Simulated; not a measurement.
**Kick test of a cell of HfH₃Cl**

The structure comes from a generated guess, relaxed at this level; another structure or a mixture of phases may lie lower.

The calculation used DFT PBE, scalar-relativistic, plane waves, PAW. Settings: cutoff 420 eV, Γ-centred mesh 10×8×4 on the computed 5-atom cell, Gaussian smearing of 0.02 eV; no spin polarisation.

The cell below (5 atoms, space group P1 (No. 1)) is relaxed within its symmetry.

```cif
data_structure
_symmetry_space_group_name_H-M 'P 1'
_symmetry_Int_Tables_number 1
_cell_length_a 3.1622
_cell_length_b 3.7299
_cell_length_c 6.8691
_cell_angle_alpha 99.794
_cell_angle_beta 97.763
_cell_angle_gamma 90.012
_cell_volume 79.08
loop_
_atom_site_label
_atom_site_type_symbol
_atom_site_fract_x
_atom_site_fract_y
_atom_site_fract_z
_atom_site_occupancy
Hf1 Hf 0.99988 0.98777 0.10149 1
H1 H 0.03231 0.52286 0.21188 1
H2 H 0.55489 0.96409 0.28891 1
H3 H 0.49509 0.26778 0.08501 1
Cl1 Cl 0.41783 0.69750 0.82271 1
```

For the test a repeat of it with 10 atoms (edges 3.73, 6.32, 6.87 Å) was strained at random (σ = 1.5 % a component), the atoms were moved at random (σ = 0.05 Å), and all was relaxed again on a coarse 4×2×2 mesh (in the run’s order of axes) with 0.10 eV smearing, with no symmetry imposed.

Weakly bound directions are ill-defined at this level, which has no dispersion term. These runs have no spin–orbit coupling, which can matter for Hf.

Problem. What happens?

Solution. It returns, within 1 meV/atom of the unmoved cell on that mesh and with the same symmetry when read at 0.1 Å. No instability shows in this cell; modes of other wave vectors, which need another repeat, aren't tested.

Wall times, where recorded: PBE single point (10 atoms), 3.8 s; PBE cell relaxation (2 runs, 5 to 10 atoms), 27 s to 2.1 min each. They ran on one thread of Intel Xeon 6975P-C (Granite Rapids). Launch command: `dft run input.yaml --threads 1 --pin off --max-ram 2560MiB --backend cpu --events-out ev --progress --plain --runs-dir out`. This isn't a like-for-like benchmark. The hosts were shared with other jobs. The program was a development build.
